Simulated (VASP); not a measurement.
## SiS2: single point with LDA

SiS2:

```
Si S
1.0
     3.28114    0.00000    0.00000
    -1.64057    2.84155    0.00000
     0.00000    0.00000    5.89254
Si S
1 2
Direct
  0.00000 0.00000 0.00000
  0.33333 0.66667 0.22289
  0.66667 0.33333 0.77711
```

The cell was built by a generator and needn't be a form met in nature.

```yaml
Program: VASP 6.6.1
Task: single point
Functional: LDA
Potentials_or_basis: VASP PAW LDA potentials, release 64 (Si, S)
Cutoff: 520 eV
k_mesh: 12 × 12 × 4
Occupations: gaussian, width 0.01 eV
Spin: no spin polarisation
```

The pressure is -2.4 GPa and the largest force is 0.074 eV/Å. The band gap on the k mesh is 1.25 eV, indirect (least direct gap 1.83 eV).

Forces in eV/Å, atoms in the order of the input:
```
Si   0.000  0.000  0.000
S    0.000  0.000 -0.074
S    0.000  0.000  0.074
```

Stress tensor (GPa, compression positive):
```
-2.94  0.00  0.00
 0.00 -2.94  0.00
 0.00  0.00 -1.31
```

Levels at points of the mesh, in eV from the valence-band top:
```tsv
k point	band 5	band 6	band 7	band 8	band 9	band 10	band 11	band 12
(0.00, 0.00, 0.00)	-0.51	-0.41	-0.41	-0.15	3.64	4.42	5.21	5.21
(0.50, 0.00, 0.00)	-3.09	-2.99	-1.28	-0.57	1.27	4.85	5.47	6.66
(0.00, 0.00, 0.50)	-0.47	-0.47	-0.43	-0.43	4.16	4.46	5.06	5.06
(0.50, 0.00, 0.50)	-3.03	-2.24	-1.12	-0.72	1.37	5.06	5.07	5.56
```

Wall time 85 s on 1 thread of AMD EPYC 7R43 64-Core Processor (Zen 3) (shared host), peak memory 0.13 GiB.

A k mesh can miss the band edges.
